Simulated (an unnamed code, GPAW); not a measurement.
# Geometry or basis: what sets the conductance of hydroquinonedithiol between two Ir chains, part 2 of 4

Aim: the conductance of hydroquinonedithiol between two Ir chains after relaxation, and whether geometry, basis or functional moves it most.

GPAW 26.7.0 and the unnamed code; unnamed-code plane waves; relaxation of the junction with the lead ends held; PAW set soft_1 (the session's first sound run).

So far. Step 2 (Relaxation): The relaxation lowered the energy of the cell by 2.74 eV.

### 3. Plane waves, PBE

A plane-wave run comes first: its basis does not favour the atoms, so it serves as the reference for the orbital bases.

This step: unnamed-code plane waves; Landauer transmission by layers, zero bias; PAW set soft_1 (unnamed code).

The input, input.yaml:

```yaml
crystal:
  lattice:
    - [12.5511085204, 0.0, 0.0]
    - [0.0, 9.0, 0.0]
    - [0.0, 0.0, 43.6391623855]
  atoms:
    - { symbol: Ir, position: [0.5, 0.5, 0.0263524765] }
    - { symbol: Ir, position: [0.5, 0.5, 0.0790574294] }
    - { symbol: Ir, position: [0.5, 0.5, 0.1317623824] }
    - { symbol: Ir, position: [0.5, 0.5, 0.1844673353] }
    - { symbol: Ir, position: [0.5, 0.5, 0.2371722882] }
    - { symbol: Ir, position: [0.5, 0.5, 0.2898772412] }
    - { symbol: Ir, position: [0.4123841123, 0.5019164865, 0.3365544092] }
    - { symbol: Ir, position: [0.4851805645, 0.5011905134, 0.3846965061] }
    - { symbol: S, position: [0.4114046214, 0.5025872817, 0.4309473365] }
    - { symbol: H, position: [0.6381670508, 0.500381281, 0.4589715813] }
    - { symbol: C, position: [0.4682389368, 0.5020852276, 0.4682511198] }
    - { symbol: C, position: [0.5764392709, 0.5010190342, 0.4765263931] }
    - { symbol: H, position: [0.2747442383, 0.504018313, 0.4652157834] }
    - { symbol: O, position: [0.2851411259, 0.503888, 0.4875534864] }
    - { symbol: C, position: [0.3911611083, 0.5027998279, 0.4929953883] }
    - { symbol: C, position: [0.6088884347, 0.5007412519, 0.5071497233] }
    - { symbol: O, position: [0.7149095132, 0.4998237167, 0.5125884935] }
    - { symbol: H, position: [0.7253168726, 0.4997431124, 0.5349258669] }
    - { symbol: C, position: [0.4236114418, 0.5024453229, 0.5236189553] }
    - { symbol: C, position: [0.5318112574, 0.5014700046, 0.5318954551] }
    - { symbol: H, position: [0.3618823725, 0.5029356834, 0.5411726419] }
    - { symbol: S, position: [0.5886022743, 0.5008443822, 0.5692057721] }
    - { symbol: Ir, position: [0.5146585346, 0.5008641131, 0.6154457399] }
    - { symbol: Ir, position: [0.5881567829, 0.5002287253, 0.6635135245] }
    - { symbol: Ir, position: [0.5, 0.5, 0.7101227588] }
    - { symbol: Ir, position: [0.5, 0.5, 0.7628277118] }
    - { symbol: Ir, position: [0.5, 0.5, 0.8155326647] }
    - { symbol: Ir, position: [0.5, 0.5, 0.8682376176] }
    - { symbol: Ir, position: [0.5, 0.5, 0.9209425706] }
    - { symbol: Ir, position: [0.5, 0.5, 0.9736475235] }
kpoints:
  mp_grid: { grid: [1, 1, 2] }
hamiltonian:
  xc: pbe
  pseudopotentials: { kind: paw, paw: { folder: soft_1 } }
scf:
  occupations: { method: fermi_dirac, width: 0.1 }
output:
  transmission:
    leads: [[0, 1]]
    e_range: [-2, 2]
    de: 0.025
    kmesh: [1, 1]
    reduced_basis: true
  write_potential: true
  write_density: true
  volumetric_format: npy
  elf: true
```

On the command line:

```sh
> dft run input.yaml --threads 4 --pin off --max-ram 8192MiB --backend cpu --events-out ev --progress --plain --runs-dir out
```

Numbers of over 12 decimals in the logs are rounded to 6 here.

Output:

```text
[...]
Crystal: 30 atoms, lattice volume = 4929.479 Å³
Basis set: ecut = 420 eV, 96287 PW (Γ)
Bands: 195, of which v1, the nominal top of the filled ones, is band 162 counted from 1 (161 counted from 0)
Symmetry: 1 space group operations
[...]
k-points: 2
[...]
SCF iter   1: F=—  HF=-195447.181842 eV  |F-HF|=—  |Δ(HF+E_count)|=         —  Δρ=2.69e-2  dr2=5.56e1  ethr=3.10e-3  ⟨swp⟩=8.0  Hψ=1643  notcnv=0  defer=2
[...]
SCF iter  13: F=-195436.986360 eV  HF=-195436.986360 eV  |F-HF|=1.37e-9  |Δ(HF+E_count)|=   2.34e-8  Δρ=9.39e-7  dr2=9.02e-8  ethr=3.09e-11  ⟨swp⟩=12.5  Hψ=1276  notcnv=0
SCF 1 converged in 13 iterations: F = -195436.986360 eV  dr2 = 9.02e-8
[...]
transmission: 8 of 77 steps passed
transmission: 16 of 77 steps passed
[...]
transmission: 77 of 77 steps passed
WARN: The output density's exchange-correlation potential varies sharply where the density is thin. Do not read a vacuum level from v_tot or v_xc, or from such a field of the output density. On a cell that repeats whose density bears no net charge and no dipole along the vacuum's axis use v_es (v_loc + v_h of the components); under efield.dipole_correction with no amplitude use v_es + v_field, which holds any externa [...]
SCF converged after 13 iterations
Free energy (F): -195436.986360 eV
[...]
Internal energy: -195435.428539 eV  (E = F + TS)
E sigma→0 (E₀):  -195436.207449 eV
Entropy (-TS):   -1.557821 eV (-51.927 meV/atom)
Fermi energy:    -3.841806 eV
[...]
--- Band table (eV) ---
  k-point 0: bands = [... 158 lower, -3.9342, -3.9342, -3.9096, -3.8239, -3.8136, -3.8034, -3.7992, -3.7919, ... 29 higher]
  k-point 1: bands = [... 158 lower, -3.9684, -3.9354, -3.9038, -3.9029, -3.8173, -3.8133, -3.8045, -3.6770, ... 29 higher]
--- Transmission ---
  basis      : 983 plane waves across, 77 finite elements along
  points     : 1, standing for a mesh of 1 x 1
  filling    : by the input's occupations and mesh, since the crystals that have channels conduct as metals do. If one of these is a semiconductor, that mesh has misplaced its level
  energies   : 161 from -2.000000 to 2.000000 eV about the Fermi level, 0.025000 eV apart; the leads are filled to 0.000000 eV, and channels, transmission and decay are at 0.000000 eV
  crystal 0  : Ir1, at the sites [0, 1], period 2.3000 Å, over 27.60 Å; its Hamiltonian steps by up to 12.9 meV
    offset         : up to 0.0000 Å between an atom of the period and one for which it stands
    filled         : 8.3 meV over the level at which it is neutral
    channels       : 6.000000e0 a spin
    conductance    : 3.9677e14 S/m² at 300 K; may be off by some 0.0 % by where its bands' edges are placed, 0.9 % from the distance to neutral
  junction   : crystal 0 to crystal 0, 0.70 to 42.04 Å
    transmission   : 8.971389e-1 a spin
    conductance    : 6.3155e13 S/m² at 300 K (6.3031e13 on every other energy)
    error estimate : 0.2 % from the energy spacing and 0.0 % from band edges of the leads and from resonances (wavevectors taken as independent; lower de), 2.4 % from the steps of its leads' Hamiltonians or their offsets (lay more layers), 0.2 % from the distance to neutral
    resistance     : 1.3314e-2 Ω µm² beyond half of each lead's own
```

Wall time 1.6 h (4 threads of Arm Neoverse V2, shared host); peak memory 6.5 GiB.

The column dr2 measures how far the density is from self-consistency, as an energy; F and HF (Harris–Foulkes) agree once it is small.

Numbers from this step:

```yaml
lead_level: 0 eV from the Fermi level
transmission_at_the_fermi_level_one_spin: 0.8971
open_channels_of_the_lead_at_the_fermi_level_one_spin: 6
step_of_the_potential_along_the_lead: 12.9 meV
offset_of_the_lead: 0 Å
filling_of_the_lead_less_its_bulk_value_in_size: 8.3 meV
conductance: 0.9207 G₀
```

One spin. Transmission, zone mean against energy, zero at the Fermi level:

```
energy (eV)  transmission, zone mean
     -2.000                    0.892
     -1.900                    0.837
     -1.800                    0.823
     -1.700                    0.885
     -1.600                    0.995
     -1.575                     1.00
     -1.500                    0.859
     -1.400                    0.352
     -1.300                   0.0829
     -1.200                   0.0327
     -1.100                   0.0225
     -1.000                   0.0138
     -0.900                   0.0291
     -0.800                   0.0400
     -0.700                    0.231
     -0.650                     1.01
     -0.600                    0.774
     -0.500                    0.512
     -0.400                    0.573
     -0.300                    0.813
     -0.200                    0.999
     -0.175                     1.00
     -0.100                    0.960
      0.000                    0.897
      0.100                    0.945
      0.200                    0.870
      0.300                    0.998
      0.400                    0.864
      0.500                    0.783
      0.600                     1.00
      0.700                    0.332
      0.800                   0.0714
      0.900                   0.0246
      1.000                   0.0117
      1.100                  0.00724
      1.200                  0.00532
      1.300                  0.00442
      1.400                  0.00395
      1.500                  0.00367
      1.600                  0.00343
      1.700                  0.00313
      1.800                  0.00274
      1.900                  0.00224
      2.000                  0.00165
```

One spin. The open channels, zone mean by energy, zero at the Fermi level:

```
energy (eV)  open channels, zone mean
     -2.000                         3
     -1.900                         4
     -1.800                         4
     -1.700                         4
     -1.600                         4
     -1.500                         4
     -1.400                         6
     -1.300                         6
     -1.200                         6
     -1.100                         6
     -1.000                         6
     -0.900                         6
     -0.800                         6
     -0.700                         6
     -0.600                         6
     -0.500                         6
     -0.400                         6
     -0.300                         6
     -0.200                         6
     -0.100                         6
      0.000                         6
      0.100                         4
      0.200                         4
      0.300                         4
      0.400                         4
      0.500                         4
      0.600                         4
      0.700                         4
      0.800                         4
      0.900                         4
      1.000                         3
      1.100                         3
      1.200                         3
      1.300                         3
      1.400                         3
      1.500                         3
      1.600                         3
      1.700                         3
      1.800                         3
      1.900                         3
      2.000                         3
```

Crystal 0, spin -, k parallel (0, 0); distinct values, listed up to 1.5 1/Å. The Im kz of the slowest decaying states by energy, zero at the Fermi level:

```
energy (eV)  decay 1 (Å⁻¹)  decay 2 (Å⁻¹)  decay 3 (Å⁻¹)  decay 4 (Å⁻¹)
     -2.000         0.0187          0.549          0.549           1.31
     -1.800          0.446          0.446           1.29           1.31
     -1.600          0.301          0.302           1.27           1.29
     -1.400           1.25           1.27           1.34           1.42
     -1.200           1.23           1.25           1.32           1.40
     -1.000           1.20           1.23           1.30           1.38
     -0.800           1.18           1.21           1.28           1.36
     -0.600           1.16           1.19           1.26           1.34
     -0.400           1.14           1.17           1.23           1.32
     -0.200           1.12           1.14           1.21           1.30
      0.000           1.09           1.12           1.19           1.28
      0.200          0.246          0.246           1.07           1.10
      0.400          0.368          0.368           1.04           1.08
      0.600          0.451           1.02           1.05           1.12
      0.800          0.515          0.994           1.03           1.10
      1.000          0.101          0.567          0.968           1.00
      1.200          0.200          0.611          0.942          0.977
      1.400          0.260          0.648          0.915          0.952
      1.600          0.305          0.681          0.887          0.926
      1.800          0.341          0.709          0.709          0.859
      2.000          0.372          0.735          0.735          0.831
```

Crystal 0, spin -, k parallel (0, 0). Table of Re kz of states that move upwards by energy, zero at the Fermi level:

```
energy (eV)  channel 1 (Å⁻¹)  channel 2 (Å⁻¹)  channel 3 (Å⁻¹)  channel 4 (Å⁻¹)  channel 5 (Å⁻¹)  channel 6 (Å⁻¹)
     -2.000           -0.681           -0.680            0.707                -                -                -
     -1.800           -0.648           -0.647            0.261            0.724                -                -
     -1.600           -0.616           -0.615            0.371            0.741                -                -
     -1.400           -0.585           -0.584            0.154            0.154            0.456            0.759
     -1.200           -0.555           -0.554            0.382            0.383            0.529            0.777
     -1.000           -0.525           -0.524            0.528            0.528            0.592            0.796
     -0.800           -0.495           -0.494            0.649            0.652            0.653            0.817
     -0.600           -0.466           -0.465            0.699            0.769            0.769            0.842
     -0.400           -0.437           -0.436            0.743            0.871            0.888            0.888
     -0.200           -0.409           -0.408            0.778            0.908             1.02             1.02
      0.000           -0.380           -0.379            0.806            0.952             1.21             1.21
      0.200           -0.351           -0.350            0.830             1.00                -                -
      0.400           -0.322           -0.321            0.850             1.06                -                -
      0.600           -0.293           -0.292            0.868             1.13                -                -
      0.800           -0.263           -0.262            0.886             1.22                -                -
      1.000           -0.233           -0.232            0.902                -                -                -
      1.200           -0.202           -0.201            0.918                -                -                -
      1.400           -0.170           -0.168            0.934                -                -                -
      1.600           -0.135           -0.134            0.949                -                -                -
      1.800          -0.0976          -0.0956            0.964                -                -                -
      2.000          -0.0493          -0.0465            0.980                -                -                -
```

The electrostatic potential energy of an electron (with the applied field's), less the Fermi level, planar mean oscillates, so the rows of the table below give means over windows of 2.18 Å about each position, cut where the curve ends. Its first 14 maxima inside the range that stand out by 2 % of the span (Å: eV): 2.3: 5.39, 4.7: 5.37, 6.8: 5.35, 9.2: 5.31, 11.5: 5.22, 13.7: 4.85, 15.7: 4.88, 17.9: 4.83, 19.6: 4.52, 21.7: 3.60, 24.0: 4.52, 25.7: 4.83, 27.9: 4.87, 30.0: 4.85. Its first 14 minima: 1.2: 4.04, 3.5: 4.02, 5.8: 4.02, 8.0: 3.99, 10.3: 3.92, 12.7: 3.78, 14.7: 3.69, 16.9: 3.68, 18.9: 4.11, 20.9: 3.42, 22.7: 3.42, 24.7: 4.11, 26.9: 3.68, 28.9: 3.69.

The electrostatic potential energy of an electron (with the applied field's), less the Fermi level, planar mean by z; means over each step:

```
z (Å)  electrostatic potential energy of an electron (with the applied field's), less the Fermi level, planar mean (eV)
 1.09                                                                                                              4.67
 3.27                                                                                                              4.66
 5.45                                                                                                              4.66
 7.63                                                                                                              4.64
 9.81                                                                                                              4.60
11.99                                                                                                              4.51
14.17                                                                                                              4.24
16.35                                                                                                              4.24
18.53                                                                                                              4.42
20.71                                                                                                              3.69
22.89                                                                                                              3.67
25.07                                                                                                              4.42
27.25                                                                                                              4.24
29.43                                                                                                              4.24
31.61                                                                                                              4.50
33.79                                                                                                              4.60
35.97                                                                                                              4.64
38.15                                                                                                              4.66
40.33                                                                                                              4.66
42.51                                                                                                              4.64
```

The valence density, planar mean oscillates, so the rows of the table below give means over windows of 2 Å about each position, cut where the curve ends. Its first 14 maxima inside the range that stand out by 2 % of the span (Å: e/Å³): 1.2: 0.130, 3.5: 0.129, 5.8: 0.128, 8.0: 0.129, 10.3: 0.130, 12.7: 0.129, 14.7: 0.130, 16.7: 0.130, 18.6: 0.0337, 21.2: 0.119, 22.4: 0.119, 25.0: 0.0337, 26.9: 0.130, 28.9: 0.130. Its first 14 minima: 2.3: 0.0199, 4.7: 0.0200, 6.8: 0.0202, 9.2: 0.0199, 11.5: 0.0201, 13.7: 0.0263, 15.7: 0.0246, 17.9: 0.0219, 19.5: 0.0296, 21.8: 0.0909, 24.1: 0.0296, 25.7: 0.0220, 27.9: 0.0246, 30.0: 0.0264.

The valence density, planar mean by z; means over each step:

```
z (Å)  valence density, planar mean (e/Å³)
    0                               0.0565
    2                               0.0602
    4                               0.0670
    6                               0.0713
    8                               0.0721
   10                               0.0704
   12                               0.0651
   14                               0.0733
   16                               0.0701
   18                               0.0412
   20                               0.0540
   22                                0.105
   24                               0.0435
   26                               0.0575
   28                               0.0693
   30                               0.0728
   32                               0.0574
   34                               0.0635
   36                               0.0696
   38                               0.0720
   40                               0.0717
   42                               0.0682
```

Valence density in the ca plane at fractional y = 0.500, with atoms of Ir and S and H and C and O within 0.2 Å of it. It is the smooth field of the valence electrons, not physical close to the nuclei.

Ten steps, logarithmic in the rise over the least value, from '0' (0.0 e/Å³) to '9' (9.3 e/Å³), each cell a mean:
```
00000000000000000000000000000000000000000000
00000000000000000000000000000000000000000000
00000000000000000000000000000000000000000000
00000000000000000000000000000000000000000000
00000000000000000011210000000000000000000000
00000000000000000146654210000000000000000000
00000000000000000268976421110000000001100000
00000000000012321257864322332100000123332100
00000000000135654456642234554321222357875211
00122210000125666666654445445444544479997433
11356642110124566555566655555568986568986567
33589974322234665323466644444479997545554589
65689985454455665433566532112357886322223589
85567754554555566656666531000123442110011246
85333333454543346666666642000001111000000112
53111112345432246654334541000000000000000000
11000000112223568874111110000000000000000000
00000000000013568874100000000000000000000000
00000000000001234431000000000000000000000000
00000000000000000100000000000000000000000000
00000000000000000000000000000000000000000000
00000000000000000000000000000000000000000000
00000000000000000000000000000000000000000000
00000000000000000000000000000000000000000000
```
Columns run along c (16.0 Å, from fractional 0.35 to 0.72 of the cell), rows up along a (12.6 Å). Atoms in or near the plane, at fractional coordinates: Ir at (0.38, 0.49), S at (0.43, 0.41), H at (0.46, 0.64), C at (0.47, 0.47), C at (0.48, 0.58), H at (0.47, 0.27), O at (0.49, 0.29), C at (0.49, 0.39), C at (0.51, 0.61), O at (0.51, 0.71), H at (0.53, 0.73), C at (0.52, 0.42), C at (0.53, 0.53), H at (0.54, 0.36) and more.

(Part 2 of 4 ends here.)

[Logs are printed without paths, hosts, clocks, repeated set-up lines and the standing remarks that a program may print on its own settings, such as how far it seeks lower states.]

[Hosts, paths, dates, database ids (printed as entryN), source tags and the programs' standing remarks are cut or masked in the printed files.]
